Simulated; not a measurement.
# ZnSe: a single-point run

Aim: a sound single-point run of ZnSe. The structure is shown as the input types it. The cell is built on a prototype (honeycomb monolayer) and needn't be the phase found in nature.

Method: density functional or hybrid calculation with the settings of its input, plane waves (as first typed).

## Step 1: Starting point

It takes space group P-6m2 (No. 187, hexagonal). The conventional cell has a = 4.054 Å, b = 4.054 Å, c = 24.600 Å, α = 90.00°, β = 90.00°, γ = 120.00°. Zn (site symmetry -6m2) has 3 Se at 2.34 Å as nearest neighbours. Se (site symmetry -6m2) has 3 Zn at 2.34 Å as nearest neighbours.

Coordinates:

```cif
data_structure
_symmetry_space_group_name_H-M 'P 1'
_symmetry_Int_Tables_number 1
_cell_length_a 4.0543
_cell_length_b 4.0543
_cell_length_c 24.6000
_cell_angle_alpha 90.000
_cell_angle_beta 90.000
_cell_angle_gamma 120.000
_cell_volume 350.18
loop_
_atom_site_label
_atom_site_type_symbol
_atom_site_fract_x
_atom_site_fract_y
_atom_site_fract_z
_atom_site_occupancy
Zn1 Zn 0.33333 0.66667 0.33328 1
Se1 Se 0.66667 0.33333 0.33339 1
```

## Step 2: Input and run

input.yaml reads:

```yaml
crystal:
  lattice:
    - [4.0542776834, 0.0, 0.0]
    - [-2.0271388417, 3.5111074679, 0.0]
    - [0.0, 0.0, 24.6]
  atoms:
    - { symbol: Zn, position: [0.3333333333, 0.6666666667, 0.3332776557] }
    - { symbol: Se, position: [0.6666666667, 0.3333333333, 0.333389011] }
  periodic: [true, true, false]
kpoints:
  mp_grid: { grid: [6, 6, 1] }
hamiltonian:
  xc: r2scan
scf:
  occupations: { method: fixed }
  n_extra_bands: 4
  convergence: { dr2_threshold: 1.0 }
  max_iter: 92
output:
  forces: true
  stress: true
  eigenvalues: true
```

Run with:

```bash
> dft run input.yaml --threads 4 --pin off --max-ram 4608MiB --backend cpu --events-out ev --progress --plain --runs-dir out
```

**Question.** How will this run end, and is anything wrong with its input?

The program finished normally, with warnings (force scf threshold loose, stress scf threshold loose). Its log warns: «scf.convergence.dr2_threshold = 1e0 eV is looser than this run's default, which is 1e-7 eV or tighter. The error in the forces grows as the threshold's square root ...»

The threshold asked is loose, but the program put off the close and ended at dr2 = 3.1e-7, so little accuracy was lost here.

Run again and compare: delete scf.convergence.dr2_threshold (the default then holds).

Time and hardware: of two timed runs behind this (inputs of 2 atoms), the shorter took 7.9 s of wall time and the longer 9.2 s, on 4 threads of Arm Neoverse N1. Among them: r2SCAN single point, 7.9 s. The hosts were shared, and the program was a development build.
